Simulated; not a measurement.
**Convergence notes, G0W0 on ScAlN2 (ordering on wurtzite)**

ScAlN2, ordered on the wurtzite lattice (P3m1) with 4 atoms a cell, relaxed with r2SCAN; one-shot G0W0 without spin-orbit coupling. These are computed values for a spin-unpolarised cell that may be hypothetical; none is a measurement.

```
Al Sc N
1.0
     3.32230    0.00000    0.00000
    -1.66115    2.87719    0.00000
     0.00000    0.00000    5.16664
Al Sc N
1 1 2
Cartesian
  0.0000 1.9181 -0.0052
  1.6611 0.9591 2.5094
  0.0000 1.9181 1.8706
  1.6611 0.9591 4.6667
```

Gaps are read over the mesh points alone. G0W0 here is at a finite number of bands, screening cutoff and k mesh, not at the basis limit.
```csv
start,potentials,frequency model,mesh,empty bands,screening cutoff (eV),Kohn-Sham gap (eV),G0W0 gap (eV)
PBE,PAW,contour deformation,6×6×4,112,100,3.21,4.05
PBE,PAW,contour deformation,6×6×4,270,180,3.21,4.20
PBE,PAW,contour deformation,6×6×4,525,260,3.21,4.25
HSE06,PAW,contour deformation,6×6×4,270,180,4.47,4.87
r2SCAN,PAW,contour deformation,6×6×4,270,180,3.61,4.48
PBE0,PAW,contour deformation,6×6×4,270,180,5.19,5.09
PBE,PAW,Godby-Needs pole,6×6×4,270,180,3.21,4.14
PBE,PAW,contour deformation,9×9×4,80,80,3.21,3.95
PBE,norm-conserving,contour deformation,6×6×4,270,180,3.21,4.22
```

G0W0 moves the gap on the mesh from 3.21 eV (PBE) to 4.25 eV (H to Γ). Renormalisation factors Z lie between 0.73 and 0.80.

Raising bands and cutoff together moves the gap by +0.15 eV (100 to 180 eV), then +0.05 eV (180 to 260 eV); the last step is still large, so the basis limit isn't reached. Starting from HSE06 (4.47 eV against PBE's 3.21 eV) gives 4.87 eV, +0.67 eV from G0W0@PBE at the same screening cutoff. Starting from r2SCAN (3.61 eV against PBE's 3.21 eV) gives 4.48 eV, +0.28 eV from G0W0@PBE at the same screening cutoff. Starting from PBE0 (5.19 eV against PBE's 3.21 eV) gives 5.09 eV, +0.89 eV from G0W0@PBE at the same screening cutoff. The Godby-Needs plasmon pole differs from contour deformation by -0.06 eV. Norm-conserving potentials (wave cutoff 1240 eV against 420 eV) shift the quasiparticle gap by +0.02 eV and the PBE gap by 0.00 eV. r2SCAN runs take a wave cutoff of 500 eV.

Time and hardware: 9 timed runs behind this (inputs of 4 atoms) took 16 to 55 s of wall time each (median 30 s), on one NVIDIA H100 GPU, with 2 threads of AMD EPYC 7R13 (Zen 3). The hosts were shared with other jobs. The program was a development build.
